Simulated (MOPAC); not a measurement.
**PM7 on MgS: a test of settings**

Aim: start from a run with usual settings and see what each changed setting does to the results.

Computed with MOPAC 23.2.5 (PM7, atoms fixed, no spin polarisation, unless a step's input says otherwise).

## 1. The structure to begin with

The structure is hexagonal, space group P6_3mc (No. 186). Conventional cell: a = 4.029 Å, b = 4.029 Å, c = 6.454 Å, α = 90.00°, β = 90.00°, γ = 120.00°. Mg (site symmetry 3m) is surrounded by 4 S at 2.45 to 2.46 Å. Around S (site symmetry 3m) lie 4 Mg at 2.45 to 2.46 Å.

Coordinates:

```
CELL_PARAMETERS angstrom
4.02863 0.00000 0.00000
-2.01431 3.48889 0.00000
0.00000 0.00000 6.45439
ATOMIC_POSITIONS crystal
Mg 0.33333 0.66667 0.99713
Mg 0.66667 0.33333 0.49713
S 0.33333 0.66667 0.37787
S 0.66667 0.33333 0.87787
```

The structure type (wurtzite) is imposed and need not be the compound's stable one.

## 2. The reference run

The gap of PM6 and PM7 is a difference of Hartree-Fock-like orbital energies, with no screening; it often comes out too large, and it hangs on the parameters.

Input file run.mop:

```
PM7 1SCF GRADIENTS AUX(PRECISION=6) THREADS=1
crystal as a cluster of 3x3x2 conventional cells

Mg -0.000000 1 2.325928 1 12.890244 1
Mg 2.014313 1 1.162964 1 3.208655 1
S -0.000000 1 2.325928 1 2.438939 1
S 2.014313 1 1.162964 1 5.666135 1
Mg -0.000000 1 2.325928 1 6.435851 1
Mg 2.014313 1 1.162964 1 9.663048 1
S -0.000000 1 2.325928 1 8.893332 1
S 2.014313 1 1.162964 1 12.120528 1
Mg -2.014313 1 5.814820 1 12.890244 1
Mg -0.000000 1 4.651856 1 3.208655 1
S -2.014313 1 5.814820 1 2.438939 1
S -0.000000 1 4.651856 1 5.666135 1
Mg -2.014313 1 5.814820 1 6.435851 1
Mg -0.000000 1 4.651856 1 9.663048 1
S -2.014313 1 5.814820 1 8.893332 1
S -0.000000 1 4.651856 1 12.120528 1
Mg -4.028626 1 9.303712 1 12.890244 1
Mg -2.014313 1 8.140748 1 3.208655 1
S -4.028626 1 9.303712 1 2.438939 1
S -2.014313 1 8.140748 1 5.666135 1
Mg -4.028626 1 9.303712 1 6.435851 1
Mg -2.014313 1 8.140748 1 9.663048 1
S -4.028626 1 9.303712 1 8.893332 1
S -2.014313 1 8.140748 1 12.120528 1
Mg 4.028626 1 2.325928 1 12.890244 1
Mg 6.042938 1 1.162964 1 3.208655 1
S 4.028626 1 2.325928 1 2.438939 1
S 6.042938 1 1.162964 1 5.666135 1
Mg 4.028626 1 2.325928 1 6.435851 1
Mg 6.042938 1 1.162964 1 9.663048 1
S 4.028626 1 2.325928 1 8.893332 1
S 6.042938 1 1.162964 1 12.120528 1
Mg 2.014313 1 5.814820 1 12.890244 1
Mg 4.028626 1 4.651856 1 3.208655 1
S 2.014313 1 5.814820 1 2.438939 1
S 4.028626 1 4.651856 1 5.666135 1
Mg 2.014313 1 5.814820 1 6.435851 1
Mg 4.028626 1 4.651856 1 9.663048 1
S 2.014313 1 5.814820 1 8.893332 1
S 4.028626 1 4.651856 1 12.120528 1
Mg -0.000000 1 9.303712 1 12.890244 1
Mg 2.014313 1 8.140748 1 3.208655 1
S -0.000000 1 9.303712 1 2.438939 1
S 2.014313 1 8.140748 1 5.666135 1
Mg -0.000000 1 9.303712 1 6.435851 1
Mg 2.014313 1 8.140748 1 9.663048 1
S -0.000000 1 9.303712 1 8.893332 1
S 2.014313 1 8.140748 1 12.120528 1
Mg 8.057251 1 2.325928 1 12.890244 1
Mg 10.071564 1 1.162964 1 3.208655 1
S 8.057251 1 2.325928 1 2.438939 1
S 10.071564 1 1.162964 1 5.666135 1
Mg 8.057251 1 2.325928 1 6.435851 1
Mg 10.071564 1 1.162964 1 9.663048 1
S 8.057251 1 2.325928 1 8.893332 1
S 10.071564 1 1.162964 1 12.120528 1
Mg 6.042938 1 5.814820 1 12.890244 1
Mg 8.057251 1 4.651856 1 3.208655 1
S 6.042938 1 5.814820 1 2.438939 1
S 8.057251 1 4.651856 1 5.666135 1
Mg 6.042938 1 5.814820 1 6.435851 1
Mg 8.057251 1 4.651856 1 9.663048 1
S 6.042938 1 5.814820 1 8.893332 1
S 8.057251 1 4.651856 1 12.120528 1
Mg 4.028626 1 9.303712 1 12.890244 1
Mg 6.042938 1 8.140748 1 3.208655 1
S 4.028626 1 9.303712 1 2.438939 1
S 6.042938 1 8.140748 1 5.666135 1
Mg 4.028626 1 9.303712 1 6.435851 1
Mg 6.042938 1 8.140748 1 9.663048 1
S 4.028626 1 9.303712 1 8.893332 1
S 6.042938 1 8.140748 1 12.120528 1
Tv 12.085877 1 0.000000 1 0.000000 1
Tv -6.042938 1 10.466676 1 0.000000 1
Tv 0.000000 1 0.000000 1 12.908786 1
```

The run is started by

```bash
$ mopac run.mop
```

Log (excerpt; [...] marks lines left out):

```text
[...]
           Empirical Formula: Mg36 S36  =    72 atoms
[...]
     SCF FIELD WAS ACHIEVED
[...]
                                                       MOPAC v23.2.5 Linux
          FINAL HEAT OF FORMATION =      -2740.77218 KCAL/MOL =  -11467.39081 KJ/MOL
          H.o.F. per unit cell    =        -76.13256 KCAL, for 36 unit cells, unit cell = Mg1 S1
          GRADIENT NORM           =        262.04618          =       30.88244 PER ATOM
          IONIZATION POTENTIAL    =          8.453518 EV
          HOMO LUMO ENERGIES (EV) =         -8.454 -5.677
          NO. OF FILLED LEVELS    =        144
          MOLECULAR WEIGHT        =       2029.1400         POINT GROUP:  Cs
          VOLUME OF UNIT CELL     =       1632.948 CUBIC ANGSTROMS
          DENSITY                 =          2.063 GRAMS/CC
                              A   =         12.086 ANGSTROMS
                              B   =         12.086 ANGSTROMS
                              C   =         12.909 ANGSTROMS
[...]
                             CARTESIAN COORDINATES
   1   Mg       -0.000000000     2.325928000    12.890244000
   2   Mg        2.014313000     1.162964000     3.208655000
   3    S       -0.000000000     2.325928000     2.438939000
   4    S        2.014313000     1.162964000     5.666135000
   5   Mg       -0.000000000     2.325928000     6.435851000
   6   Mg        2.014313000     1.162964000     9.663048000
   7    S       -0.000000000     2.325928000     8.893332000
   8    S        2.014313000     1.162964000    12.120528000
   9   Mg       -2.014313000     5.814820000    12.890244000
  10   Mg       -0.000000000     4.651856000     3.208655000
  11    S       -2.014313000     5.814820000     2.438939000
  12    S       -0.000000000     4.651856000     5.666135000
  13   Mg       -2.014313000     5.814820000     6.435851000
[...]
              NET ATOMIC CHARGES AND DIPOLE CONTRIBUTIONS
  ATOM NO.   TYPE          CHARGE      No. of ELECS.   s-Pop       p-Pop       d-Pop
    1         Mg           0.994585        1.0054     0.65273     0.35269
    2         Mg           0.994586        1.0054     0.65272     0.35269
    3          S          -0.994580        6.9946     1.88349     5.07886     0.03223
    4          S          -0.994589        6.9946     1.88349     5.07887     0.03223
    5         Mg           0.994585        1.0054     0.65272     0.35269
    6         Mg           0.994586        1.0054     0.65272     0.35269
    7          S          -0.994580        6.9946     1.88349     5.07886     0.03223
    8          S          -0.994588        6.9946     1.88349     5.07887     0.03223
    9         Mg           0.994584        1.0054     0.65273     0.35269
   10         Mg           0.994584        1.0054     0.65273     0.35269
   11          S          -0.994575        6.9946     1.88349     5.07886     0.03223
   12          S          -0.994575        6.9946     1.88349     5.07886     0.03223
[...]
 * JOB ENDED NORMALLY *
[...]
```

It took 27 s on 1 thread of Intel Xeon Platinum 8488C (Sapphire Rapids), shared host; peak memory 0.063 GiB.

Gap 2.78 eV. The 72 atoms of the cluster fold only a few k-points onto the zone centre, so gap and energy may not be converged in the cluster's size.

## 3. Change: method = MNDO

Changes to run.mop since step 2:

```diff
@@ -1,2 +1,2 @@
-PM7 1SCF GRADIENTS AUX(PRECISION=6) THREADS=1
+MNDO 1SCF GRADIENTS AUX(PRECISION=6) THREADS=1
 crystal as a cluster of 3x3x2 conventional cells
```

The run is started by

```bash
$ mopac run.mop
```

Log (excerpt; [...] marks lines left out):

```text
[...]
           Empirical Formula: Mg36 S36  =    72 atoms
[...]
     SCF FIELD WAS ACHIEVED
[...]
                                                       MOPAC v23.2.5 Linux
          FINAL HEAT OF FORMATION =      -4081.41047 KCAL/MOL =  -17076.62141 KJ/MOL
          H.o.F. per unit cell    =       -113.37251 KCAL, for 36 unit cells, unit cell = Mg1 S1
          GRADIENT NORM           =        523.80969          =       61.73157 PER ATOM
          IONIZATION POTENTIAL    =          7.799470 EV
          HOMO LUMO ENERGIES (EV) =         -7.799  2.096
          NO. OF FILLED LEVELS    =        144
          MOLECULAR WEIGHT        =       2029.1400         POINT GROUP:  Cs
          VOLUME OF UNIT CELL     =       1632.948 CUBIC ANGSTROMS
          DENSITY                 =          2.063 GRAMS/CC
                              A   =         12.086 ANGSTROMS
                              B   =         12.086 ANGSTROMS
                              C   =         12.909 ANGSTROMS
[...]
              NET ATOMIC CHARGES AND DIPOLE CONTRIBUTIONS
  ATOM NO.   TYPE          CHARGE      No. of ELECS.   s-Pop       p-Pop
    1         Mg           0.569215        1.4308     0.39486     1.03592
    2         Mg           0.569194        1.4308     0.39485     1.03595
    3          S          -0.569238        6.5692     1.63173     4.93751
    4          S          -0.569190        6.5692     1.63174     4.93745
    5         Mg           0.569200        1.4308     0.39486     1.03594
    6         Mg           0.569186        1.4308     0.39486     1.03595
    7          S          -0.569236        6.5692     1.63173     4.93750
    8          S          -0.569188        6.5692     1.63176     4.93742
    9         Mg           0.569223        1.4308     0.39487     1.03591
   10         Mg           0.569219        1.4308     0.39486     1.03592
   11          S          -0.569281        6.5693     1.63170     4.93758
   12          S          -0.569280        6.5693     1.63170     4.93758
[...]
 * JOB ENDED NORMALLY *
[...]
```

It took 1.7 s on 1 thread of Intel Xeon Platinum 8488C (Sapphire Rapids), shared host; peak memory 0.028 GiB.

Totals of another method or basis aren't compared here.

## 4. Change: method = PM6-D3H4

Changes to run.mop since step 3:

```diff
@@ -1,2 +1,2 @@
-MNDO 1SCF GRADIENTS AUX(PRECISION=6) THREADS=1
+PM6-D3H4 1SCF GRADIENTS AUX(PRECISION=6) THREADS=1
 crystal as a cluster of 3x3x2 conventional cells
```

The run is started by

```bash
$ mopac run.mop
```

Log (excerpt; [...] marks lines left out):

```text
[...]
           Empirical Formula: Mg36 S36  =    72 atoms
[...]
     SCF FIELD WAS ACHIEVED
[...]
                                                       MOPAC v23.2.5 Linux
          FINAL HEAT OF FORMATION =      -1637.52687 KCAL/MOL =   -6851.41244 KJ/MOL
          H.o.F. per unit cell    =        -45.48686 KCAL, for 36 unit cells, unit cell = Mg1 S1
          GRADIENT NORM           =        198.89328          =       23.43980 PER ATOM
          IONIZATION POTENTIAL    =          7.111168 EV
          HOMO LUMO ENERGIES (EV) =         -7.111 -4.654
          NO. OF FILLED LEVELS    =        144
          MOLECULAR WEIGHT        =       2029.1400         POINT GROUP:  Cs
          VOLUME OF UNIT CELL     =       1632.948 CUBIC ANGSTROMS
          DENSITY                 =          2.063 GRAMS/CC
                              A   =         12.086 ANGSTROMS
                              B   =         12.086 ANGSTROMS
                              C   =         12.909 ANGSTROMS
[...]
              NET ATOMIC CHARGES AND DIPOLE CONTRIBUTIONS
  ATOM NO.   TYPE          CHARGE      No. of ELECS.   s-Pop       p-Pop       d-Pop
    1         Mg           1.068083        0.9319     0.71531     0.21661
    2         Mg           1.067923        0.9321     0.71544     0.21664
    3          S          -1.067978        7.0680     1.91098     5.12290     0.03410
    4          S          -1.067909        7.0679     1.91104     5.12277     0.03410
    5         Mg           1.068007        0.9320     0.71537     0.21662
    6         Mg           1.067915        0.9321     0.71545     0.21664
    7          S          -1.067890        7.0679     1.91100     5.12277     0.03412
    8          S          -1.067900        7.0679     1.91103     5.12275     0.03412
    9         Mg           1.068155        0.9318     0.71525     0.21660
   10         Mg           1.068128        0.9319     0.71527     0.21660
   11          S          -1.068065        7.0681     1.91096     5.12301     0.03410
   12          S          -1.068016        7.0680     1.91097     5.12295     0.03410
[...]
 * JOB ENDED NORMALLY *
[...]
```

It took 11 s on 1 thread of Intel Xeon Platinum 8488C (Sapphire Rapids), shared host; peak memory 0.071 GiB.

Totals of another method or basis aren't compared here.

## 5. Change: method = PM6-ORG

Changes to run.mop since step 4:

```diff
@@ -1,2 +1,2 @@
-PM6-D3H4 1SCF GRADIENTS AUX(PRECISION=6) THREADS=1
+PM6-ORG 1SCF GRADIENTS AUX(PRECISION=6) THREADS=1
 crystal as a cluster of 3x3x2 conventional cells
```

The run is started by

```bash
$ mopac run.mop
```

Log (excerpt; [...] marks lines left out):

```text
[...]
           Empirical Formula: Mg36 S36  =    72 atoms
[...]
     SCF FIELD WAS ACHIEVED
[...]
                                                       MOPAC v23.2.5 Linux
          FINAL HEAT OF FORMATION =        801.99324 KCAL/MOL =    3355.53974 KJ/MOL
          H.o.F. per unit cell    =         22.27759 KCAL, for 36 unit cells, unit cell = Mg1 S1
          GRADIENT NORM           =       1112.67633          =       131.13017 PER ATOM
          IONIZATION POTENTIAL    =          7.184367 EV
          HOMO LUMO ENERGIES (EV) =         -7.184 -0.538
          NO. OF FILLED LEVELS    =        144
          MOLECULAR WEIGHT        =       2029.1400         POINT GROUP:  Cs
          VOLUME OF UNIT CELL     =       1632.948 CUBIC ANGSTROMS
          DENSITY                 =          2.063 GRAMS/CC
                              A   =         12.086 ANGSTROMS
                              B   =         12.086 ANGSTROMS
                              C   =         12.909 ANGSTROMS
[...]
              NET ATOMIC CHARGES AND DIPOLE CONTRIBUTIONS
  ATOM NO.   TYPE          CHARGE      No. of ELECS.   s-Pop       p-Pop       d-Pop
    1         Mg           0.505745        1.4943     0.40265     1.09160
    2         Mg           0.505743        1.4943     0.40265     1.09160
    3          S          -0.505746        6.5057     1.81104     4.67176     0.02295
    4          S          -0.505744        6.5057     1.81104     4.67176     0.02295
    5         Mg           0.505745        1.4943     0.40265     1.09160
    6         Mg           0.505743        1.4943     0.40265     1.09160
    7          S          -0.505745        6.5057     1.81104     4.67176     0.02295
    8          S          -0.505744        6.5057     1.81104     4.67176     0.02295
    9         Mg           0.505747        1.4943     0.40265     1.09160
   10         Mg           0.505746        1.4943     0.40265     1.09160
   11          S          -0.505747        6.5057     1.81104     4.67176     0.02295
   12          S          -0.505747        6.5057     1.81104     4.67176     0.02295
[...]
 * JOB ENDED NORMALLY *
[...]
```

Run time: 8.6 s. Hardware: 1 thread of Intel Xeon Platinum 8488C (Sapphire Rapids), shared host; peak memory 0.071 GiB.

Totals of another method or basis aren't compared here.

## 6. Change: method = AM1

Changes to run.mop since step 5:

```diff
@@ -1,2 +1,2 @@
-PM6-ORG 1SCF GRADIENTS AUX(PRECISION=6) THREADS=1
+AM1 1SCF GRADIENTS AUX(PRECISION=6) THREADS=1
 crystal as a cluster of 3x3x2 conventional cells
```

The run is started by

```bash
$ mopac run.mop
```

Log (excerpt; [...] marks lines left out):

```text
[...]
           Empirical Formula: Mg36 S36  =    72 atoms
[...]
     SCF FIELD WAS ACHIEVED
[...]
                                                       MOPAC v23.2.5 Linux
          FINAL HEAT OF FORMATION =      -2680.49028 KCAL/MOL =  -11215.17132 KJ/MOL
          H.o.F. per unit cell    =        -74.45806 KCAL, for 36 unit cells, unit cell = Mg1 S1
          GRADIENT NORM           =        137.71540          =       16.22992 PER ATOM
          IONIZATION POTENTIAL    =          7.096991 EV
          HOMO LUMO ENERGIES (EV) =         -7.097 -1.991
          NO. OF FILLED LEVELS    =        144
          MOLECULAR WEIGHT        =       2029.1400         POINT GROUP:  Cs
          VOLUME OF UNIT CELL     =       1632.948 CUBIC ANGSTROMS
          DENSITY                 =          2.063 GRAMS/CC
                              A   =         12.086 ANGSTROMS
                              B   =         12.086 ANGSTROMS
                              C   =         12.909 ANGSTROMS
[...]
              NET ATOMIC CHARGES AND DIPOLE CONTRIBUTIONS
  ATOM NO.   TYPE          CHARGE      No. of ELECS.   s-Pop       p-Pop
    1         Mg           0.668639        1.3314     0.47483     0.85653
    2         Mg           0.668536        1.3315     0.47487     0.85659
    3          S          -0.668770        6.6688     1.77499     4.89378
    4          S          -0.668497        6.6685     1.77505     4.89345
    5         Mg           0.668650        1.3313     0.47483     0.85652
    6         Mg           0.668554        1.3314     0.47487     0.85658
    7          S          -0.668700        6.6687     1.77501     4.89369
    8          S          -0.668518        6.6685     1.77508     4.89344
    9         Mg           0.668664        1.3313     0.47484     0.85650
   10         Mg           0.668661        1.3313     0.47484     0.85650
   11          S          -0.668932        6.6689     1.77492     4.89401
   12          S          -0.668863        6.6689     1.77492     4.89394
[...]
 * JOB ENDED NORMALLY *
[...]
```

Wall time 1.9 s (1 thread of Intel Xeon Platinum 8488C (Sapphire Rapids), shared host); peak memory 0.028 GiB.

Totals of another method or basis aren't compared here.

## 7. Change: CHARGE = 2

Changes to run.mop since step 6:

```diff
@@ -1,2 +1,2 @@
-AM1 1SCF GRADIENTS AUX(PRECISION=6) THREADS=1
+PM7 1SCF CHARGE=2 GRADIENTS AUX(PRECISION=6) THREADS=1
 crystal as a cluster of 3x3x2 conventional cells
```

The run is started by

```bash
$ mopac run.mop
```

Log:

```text
[... start of the log left out ...]
                              PM7 CALCULATION RESULTS

 *******************************************************************************
 *  PM7        - The PM7 Hamiltonian to be used
 *
 *
 *
 *                 CHARGE ON SYSTEM = +2
 *
 *
 *

          INFINITE SYSTEMS MUST HAVE A ZERO CHARGE ON THE UNIT CELL

          Unit cell has a charge. Correct fault and re-submit
 *
 *  Errors detected in keywords.  Job stopped here to avoid wasting time.
 *
 *******************************************************************************

 ******************************************************************************
 *                                                                            *
 *     Error and normal termination messages reported in this calculation     *
 *                                                                            *
 * Unit cell has a charge. Correct fault and re-submit                        *
 * JOB ENDED NORMALLY                                                         *
 *                                                                            *
 ******************************************************************************

 TOTAL JOB TIME:             0.00 SECONDS

 == MOPAC DONE ==
```

It took 0.04 s on 1 thread of Intel Xeon Platinum 8488C (Sapphire Rapids), shared host; peak memory 0.012 GiB.

The program refused the job: «Unit cell has a charge. Correct fault and re-submit».

## 8. Change: cluster = 1x1x1

Input file run.mop:

```
PM7 1SCF GRADIENTS AUX(PRECISION=6) THREADS=1
crystal as a cluster of 1x1x1 conventional cells

Mg -0.000000 1 2.325928 1 6.435851 1
Mg 2.014313 1 1.162964 1 3.208655 1
S -0.000000 1 2.325928 1 2.438939 1
S 2.014313 1 1.162964 1 5.666135 1
Tv 4.028626 1 0.000000 1 0.000000 1
Tv -2.014313 1 3.488892 1 0.000000 1
Tv 0.000000 1 0.000000 1 6.454393 1
```

The run is started by

```bash
$ mopac run.mop
```

Log:

```text
[... start of the log left out ...]
     2        Mg          2.0143      1.1630      3.2087
     3         S         -0.0000      2.3259      2.4389
     4         S          2.0143      1.1630      5.6661

 General Reference for PM7:
 "Optimization of Parameters for Semiempirical Methods VI: More Modifications to the
 NDDO Approximations and Re-optimization of Parameters", J. J. P. Stewart, J. Mol. Mod., 1:32, 19 (2013)

           Empirical Formula: Mg2 S2  =     4 atoms

          Translation vector length 1:    4.029 Angstroms
          Translation vector length 2:    4.029 Angstroms
          Translation vector length 3:    6.454 Angstroms

          Distance between faces 2 and 3 is unreasonably small: 3.489 Angstroms, min: 4.000
          Distance between faces 1 and 3 is unreasonably small: 3.489 Angstroms, min: 4.000

          One or more translation vectors are unreasonably small
          To over-ride this safety check, add keyword 'GEO-OK'

 ******************************************************************************
 *                                                                            *
 *     Error and normal termination messages reported in this calculation     *
 *                                                                            *
 * One or more translation vectors are unreasonably small                     *
 * JOB ENDED NORMALLY                                                         *
 *                                                                            *
 ******************************************************************************

 TOTAL JOB TIME:             0.00 SECONDS

 == MOPAC DONE ==
```

Wall time 0.04 s (1 thread of Intel Xeon Platinum 8488C (Sapphire Rapids), shared host); peak memory 0.012 GiB.

The program refused the job.

## 9. Results

| change | ends | gap (eV) | energy (meV/atom) | pressure (GPa) | time |
| --- | --- | --- | --- | --- | --- |
| none | converged | 2.78 | 0 | – | 27 s |
| method = MNDO | converged | +7.12 | – | – | 1.7 s |
| method = PM6-D3H4 | converged | -0.32 | – | – | 11 s |
| method = PM6-ORG | converged | +3.87 | – | – | 8.6 s |
| method = AM1 | converged | +2.33 | – | – | 1.9 s |
| CHARGE = 2 | refused | – | – | – | 0.04 s |
| cluster = 1x1x1 | refused | – | – | – | 0.04 s |

The first row holds values, the others changes from it. Keys are the program's: temperature in eV (tblite) or K (CP2K), cutoffs in Ry, CUTOFP in Å. 2 of the 6 changes gave no result. The changed runs test settings; they are no properties of the crystal.
